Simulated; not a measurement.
**SnCl2: phonons across the zone**

Theory: DFT PBE+D3(BJ), scalar-relativistic, plane waves, PAW. Plane waves to 420 eV; Γ-centred k mesh 10×10×6; fixed occupations. No spin polarisation. Phonons by linear response, acoustic sum rule imposed.

Relaxed structure:
```xyz
3
Lattice="4.2506 0.0000 0.0000 -2.1253 3.6812 0.0000 0.0000 0.0000 5.7747" Properties=species:S:1:pos:R:3 pbc="T T T"
Sn    0.0000    0.0000    2.8873
Cl    0.0000    2.4541    4.3791
Cl    2.1253    1.2271    1.3956
```

It was reached by relaxing an invented guess, and it needn't be the stable form of this composition. Spin–orbit coupling is left out, which matters for heavy elements. The q mesh is coarse, so values between its points are rough.

Force constants from linear response on a 2×2×1 q mesh.

Path: Γ–M–K–Γ–A–L–H–A | L–M | H–K. Only the points of the 2×2×1 mesh were computed; the rest is interpolation, which is rough on so few points. At q = (0.000, -0.500, 0.000) a computed mode is imaginary, 68i cm⁻¹, so the cell is unstable at this level. Distance along the path (Å⁻¹), then the branches (cm⁻¹, negative for imaginary; the LO field is included):
```
0.000  0 0 0 52 149 149 172 180 217
0.213  15 28 42 64 138 139 169 176 215
0.427  29 36 65 94 107 113 161 168 209
0.640  -30 36 41 73 92 121 152 172 199
0.853  -68 26 45 57 88 130 148 186 186
0.977  -62 32 45 64 86 127 150 182 184
1.100  -43 42 49 79 82 120 153 170 179
1.223  -8 50 57 71 102 112 153 159 172
1.346  19 58 58 68 111 111 144 165 165
1.593  30 45 59 70 91 119 157 158 183
1.839  33 39 74 80 104 115 161 164 202
2.085  17 31 47 67 135 136 168 174 214
2.332  0 0 0 52 149 149 172 180 217
2.400  5 5 9 52 52 149 149 179 201
2.536  15 15 27 51 51 149 149 172 206
2.672  24 24 41 49 49 148 148 164 210
2.808  29 29 47 47 49 148 148 158 212
2.982  30 47 49 53 61 143 145 162 210
3.196  33 43 70 83 105 125 145 165 197
3.409  22 37 49 84 115 117 159 164 182
3.622  -49 37 43 46 96 133 154 171 182
3.791  -53 35 42 47 92 134 152 171 182
3.914  -49 44 53 62 93 127 154 164 178
4.037  -28 48 59 79 100 118 150 156 172
4.160  39 51 54 82 114 114 133 160 165
4.345  38 44 50 90 102 122 135 161 166
4.591  37 39 42 86 110 137 139 165 173
4.838  34 44 66 92 106 126 146 163 193
5.084  31 49 49 56 64 142 144 163 210
5.207  -53 33 38 46 93 135 152 172 183
5.343  -56 30 43 46 92 134 151 174 184
5.479  -62 28 46 50 90 132 150 179 184
5.615  -66 26 45 55 88 130 149 184 186
5.751  -68 26 45 57 88 130 148 186 186
5.819  49 49 50 79 116 116 128 162 162
5.955  45 51 51 74 115 115 134 163 163
6.091  33 55 55 70 112 112 140 164 164
6.227  21 57 57 68 111 111 143 165 165
```

Time and hardware: the PBE+D3(BJ) phonon run behind this took 8.6 min on one thread of Intel Xeon Platinum 8259CL (Skylake/Cascade Lake), with a peak memory of 1.4 GiB. Command: `dft run input.yaml --threads 1 --pin off --max-ram 2048MiB --backend cpu --events-out ev --progress --plain --runs-dir out`. The host was shared with other jobs. The program was a development build.
